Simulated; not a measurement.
## Sn, bcc: geometry optimisation

Method: DFT, revPBE, plane waves (420 eV) with PAW, scalar-relativistic. (PAW data from PBE, frozen cores regenerated.)

k-point mesh 12×12×12, Fermi-Dirac smearing 0.1 eV, no spin polarisation. Cell and atoms relax.

Starting structure:

```
Sn
1.0
    -1.91373    1.91373    1.91373
     1.91373   -1.91373    1.91373
     1.91373    1.91373   -1.91373
Sn
1
Cartesian
  0.0000 0.0000 0.0000
```

Q: What cell does the relaxation end in?

A: Im-3m with a = 3.834 Å; 28.18 Å³ per atom against 28.03 at the start (0.5 %).

Q: How much energy does the relaxation gain?

A: 0.1 meV per atom.

Path of the relaxation (the plane waves are chosen anew near the end, which can shift the energy a little):

```json
{"step": "0", "E − E(final) (meV/atom)": "0.12", "V (Å³/atom)": "28.035", "P (GPa)": "0.24", "max force (eV/Å)": "0.000"}
{"step": "1", "E − E(final) (meV/atom)": "0.04", "V (Å³/atom)": "28.181", "P (GPa)": "0.01", "max force (eV/Å)": "0.000"}
{"step": "2", "E − E(final) (meV/atom)": "0.00", "V (Å³/atom)": "28.181", "P (GPa)": "0.01", "max force (eV/Å)": "0.000"}
```

Time and hardware: the revPBE relaxation behind this took 2.6 s on 2 threads (processor not recorded). The program was a development build.
